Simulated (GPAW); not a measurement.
# TiP (C2/m) in GPAW: single point with PBE

Aim: the single point of TiP with PBE.

All numbers are computed with GPAW 26.7.0; they aren't measurements. Logs are shortened: lines on timing, memory, paths and dates and some standing lists are left out, and cuts for length are marked. The log counts tension as positive stress, the text compression.

## (1) The structure

It takes space group C2/m (No. 12, monoclinic). Conventional cell: a = 4.308 Å, b = 3.858 Å, c = 4.693 Å, α = 90.00°, β = 114.93°, γ = 90.00°. Ti (site symmetry 2/m) is surrounded by 2 P at 2.35 Å. Around P (site symmetry 2/m) lie 2 Ti at 2.35 Å.

The cell was built by a generator and needn't be a form met in nature.

## (2) Single point, PBE

The input, run.py:

```python
from ase import Atoms
from ase.dft.bandgap import bandgap
from ase.io import write
from ase.units import GPa
from gpaw import GPAW, PW

atoms = Atoms(['Ti', 'P'],
              cell=[[2.15384681, -1.92905114, 0.0],
                    [2.15384681, 1.92905114, 0.0],
                    [-1.97811499, 0.0, 4.25610981]],
              scaled_positions=[[0.0, 0.0, 0.0],
                                [0.0, 0.0, 0.5]],
              pbc=True)

calc = GPAW(mode=PW(450),
            xc='PBE',
            kpts={'size': (8, 8, 5), 'gamma': True},
            occupations={'name': 'fermi-dirac', 'width': 0.05},
            nbands=19,
            maxiter=120,
            txt='gpaw.txt')
atoms.calc = calc
energy = atoms.get_potential_energy()
forces = atoms.get_forces()
stress = atoms.get_stress()
calc.write('gs.gpw')
write('result.traj', atoms)
print(f'Energy: {energy:.6f} eV')
print('Forces (eV/A):')
print(forces.round(4))
print('Stress (GPa):', (stress / GPa).round(3))
print('Fermi level:', round(calc.get_fermi_level(), 4), 'eV')
print(f'Gap: {bandgap(calc)[0]:.4f} eV, direct: {bandgap(calc, direct=True)[0]:.4f} eV')
```

Potentials or basis: GPAW PAW data sets (gpaw-data 1.2.1), pw.

On the command line:

```sh
> OMP_NUM_THREADS=1 python run.py
```

gpaw.txt:

```text
__  _  _
 | _ |_)|_||  |
 |__||  | ||/\| - 26.7.0

Input parameters:
  mode=PW(ecut=450.00000000000006),
  kpts=MonkhorstPack(size=(8, 8, 5), gamma=True),
  maxiter=120,
  nbands=19,
  occupations=Occupations(name='fermi-dirac', width=0.05),
  xc=XC(name='PBE')

Diagonalizing LCAO Hamiltonian
Converting LCAO to pw mode

       P

         Ti

Atoms  # Å, Bohr magnetons
|   | symbol |         x |        y |        z |    initial magnetic moments |
|---|--------|-----------|----------|----------|-----------------------------|
| 0 |     Ti |  0.000000 | 0.000000 | 0.000000 | ( 0.0000,  0.0000,  0.0000) |
| 1 |      P | -0.989057 | 0.000000 | 2.128055 | ( 0.0000,  0.0000,  0.0000) |

Unit cell  # Å
| periodic |         x |         y |        z |  lengths |     angles |
|----------|-----------|-----------|----------|----------|------------|
|      yes |  2.153847 | -1.929051 | 0.000000 | 2.891417 | 108.298021 |
|      yes |  2.153847 |  1.929051 | 0.000000 | 2.891417 | 108.298021 |
|      yes | -1.978115 |  0.000000 | 4.256110 | 4.693337 |  83.697196 |

Number of symmetries: 4
Symmetry operations  # r_c * U_cc + t_c -> r_c
|   | kind |            matrix            |
|---|------|------------------------------|
| 0 |  E   |  1, 0, 0,  0, 1, 0,  0, 0, 1 |
| 1 |  σ   |  0, 1, 0,  1, 0, 0,  0, 0, 1 |
| 2 |  C2  |  0,-1, 0, -1, 0, 0,  0, 0,-1 |
| 3 |  i   | -1, 0, 0,  0,-1, 0,  0, 0,-1 |

BZ-sampling:
  Number of BZ points: 320
  Number of IBZ points: 93

  Monkhorst-Pack size: [8, 8, 5]
  Monkhorst-Pack shift: [0.0625, 0.0625, 0.0]

K-points  # in reciprocal-cell coordinates
|     |                                coordinates |     weight |
|-----|--------------------------------------------|------------|
|   0 | (  0.00000000,   0.00000000,   0.00000000) | 0.00312500 |
|   1 | (  0.00000000,   0.00000000,   0.20000000) | 0.00625000 |
|   2 | (  0.00000000,   0.00000000,   0.40000000) | 0.00625000 |
|   3 | (  0.12500000,  -0.12500000,   0.00000000) | 0.00625000 |
|   4 | (  0.12500000,  -0.12500000,   0.20000000) | 0.01250000 |
|   5 | (  0.12500000,  -0.12500000,   0.40000000) | 0.01250000 |
|   6 | (  0.12500000,   0.00000000,  -0.40000000) | 0.01250000 |
|   7 | (  0.12500000,   0.00000000,  -0.20000000) | 0.01250000 |
|   8 | (  0.12500000,   0.00000000,   0.00000000) | 0.01250000 |
|   9 | (  0.12500000,   0.00000000,   0.20000000) | 0.01250000 |
| ... |                                            |            |
|  92 | (  0.50000000,   0.50000000,   0.40000000) | 0.00625000 |

Plane wave coefficients: 784
Cutoff: 450.00000000000006 eV

Spin-components: 1 (collinear spins)
Bands:           19
Projectors:      11
Spin-degeneracy: 2
Datatype:        complex128

Parallelization:
  kpt:    1
  domain: 1
  band:   1

Density:
  Valence electrons: 17.0
  Components: 1
  Grid points: [15 15 24]
  Charge: 0.0  # |e|

Potential:
  Grid points: [15 15 24]

species:
  Ti:
    name:    Titanium
    Z:       22.0
    valence: 12
    core:    10
    charge:  0.0  # [|e|]
    compensation charges:
      type: gauss
      rc: 0.38  # [Å]
      lmax: 2
    cutoffs:
      filter: 2.23  # [Å]
      core: 1.02  # [Å]
    projectors
    | kind |    occ | energy [eV] | rcut [Å] |
    |------|--------|-------------|----------|
    |   3s |  2.000 |     -62.623 |    1.270 |
    |   4s |  2.000 |      -4.466 |    1.270 |
    |   3p |  6.000 |     -38.862 |    1.058 |
    |   4p |  0.000 |      -1.466 |    1.058 |
    |   3d |  2.000 |      -4.258 |    1.058 |
    |    d |        |      22.953 |    1.058 |

    Using partial waves for Ti as LCAO basis

  P:
    name:    Phosphorus
    Z:       15.0
    valence: 5
    core:    10
    charge:  0.0  # [|e|]
    compensation charges:
      type: gauss
      rc: 0.30  # [Å]
      lmax: 2
    cutoffs:
      filter: 1.69  # [Å]
      core: 1.81  # [Å]
    projectors
    | kind |    occ | energy [eV] | rcut [Å] |
    |------|--------|-------------|----------|
    |   3s |  2.000 |     -13.968 |    0.953 |
    |   3p |  3.000 |      -5.506 |    0.953 |
    |    s |        |      13.244 |    0.953 |
    |    p |        |      21.705 |    0.953 |
    |    d |        |       0.000 |    0.953 |

    Using partial waves for P as LCAO basis

Reference energy: -32526.927940  # eV

eigensolver:
  PPCG
  Converge bands: occupied
  niter=2

density mixing:
  MSR1-Mixer
  Pratt-step length: 0.05
  Maximum mixing coefficient: 0.75
  Old densities: 10
  SVD Regularization: 0.005
  Good broyden scale: 1.0
  Trust region scale: 1.0
  Backstep threshold: 4.0
  History deletion threshold: 6.0
  Fourier metric: weight=20.0, sigma=0.015

occupation numbers:
  Fermi-Dirac:
    width: 0.0500  # eV

poisson solver:
  ecut: 3600.0000000000005  # eV

xc functional:
  name: PBE with 2 nearest neighbor stencil

convergence criteria:
- Maximum [total energy] change in last 3 cyles: 0.0005 eV / valence electron
- Maximum integral of absolute [dens]ity change: 0.0001 electrons / valence electron
- Maximum integral of absolute [eigenst]ate change: 4e-08 eV^2 / valence electron
maximum number of iterations: 120

SCF iterations
|iter     | |      energy | eigst |  dens |
|---------|-|-------------|-------|-------|
|iter:   1| |  -12.467744 | +0.02 |       |
|iter:   2| |  -12.443300 | -2.36 | -1.18 |
|iter:   3| |  -12.268904 | -2.04 | -1.21 |
|iter:   4| |  -12.270400 | -3.23 | -1.83 |
|iter:   5| |  -12.270985c| -3.92 | -2.26 |
|iter:   6| |  -12.269983c| -4.20 | -2.34 |
|iter:   7| |  -12.270015c| -5.53 | -3.12 |
|iter:   8| |  -12.270016c| -7.01 | -3.85 |
|iter:   9| |  -12.270015c| -7.59c| -4.58c|

Converged in 9 steps
Energy contributions relative to reference atoms: (reference = -32526.927940)

Energy contributions:
  Kinetic:          10.227520
  Coulomb:          -9.744363
  Zero:             -0.074126
  External:          0.000000
  Xc:              -12.670211
  Entropy:          -0.017672
  Spinorbit:         0.000000
  ----------------------------
  Free energy:     -12.278851
  Extrapolated:    -12.270015

dipole moment: (-19.067520, -0.000000, -13.503062)  # |e|*Ang

Fermi level: 7.730
Eigenvalues  # (at kpt = [0.000, 0.000, 0.000])
| band index |      eig [eV] | occ [0-2] |
|------------|---------------|-----------|
|          0 |       -49.095 |     2.000 |
|          1 |       -25.439 |     2.000 |
|          2 |       -25.223 |     2.000 |
|          3 |       -25.117 |     2.000 |
|          4 |        -4.912 |     2.000 |
|          5 |         4.555 |     2.000 |
[... 8 lines left out ...]
|         14 |        16.233 |     0.000 |
|         15 |        18.212 |     0.000 |
|        ... |               |           |
|         18 |        22.244 |     0.000 |

No gap
No difference between direct/indirect transitions

Forces  # eV/Ang
|       x |       y |       z |
|---------|---------|---------|
| 0.00000 | 0.00000 | 0.00000 |  # Ti   0
| 0.00000 | 0.00000 | 0.00000 |  # P    1

Stress tensor  # eV/Ang^3
|         x |         y |         z |
|-----------|-----------|-----------|
| -0.019602 |  0.000000 |  0.094109 |
|  0.000000 |  0.092904 | -0.000000 |
|  0.094109 | -0.000000 | -0.021673 |

# Writing to gs.gpw (mode='')
```

It took 22 s on 1 thread of Arm Neoverse V1, shared host; peak memory 0.16 GiB.

What came out:

```yaml
Free_energy: -12.2789 eV
Pressure: -2.8 GPa
Band_gap_on_the_k_mesh: none (metal or under the smearing width)
```

Levels at points of the mesh, in eV from the Fermi level:
```
           k point  band 7  band 8  band 9  band 10  band 11  band 12
(0.00, 0.00, 0.00)   -2.30   -0.81    1.41     1.48     2.47     2.76
(0.50, 0.00, 0.00)   -2.10   -1.09   -0.36     1.58     1.92     2.74
(0.50, 0.50, 0.00)   -2.85   -1.74   -0.65    -0.08    -0.02     2.41
```

Caveat: the cutoff is short for stress and forces, so pressures can be off by a GPa or more.
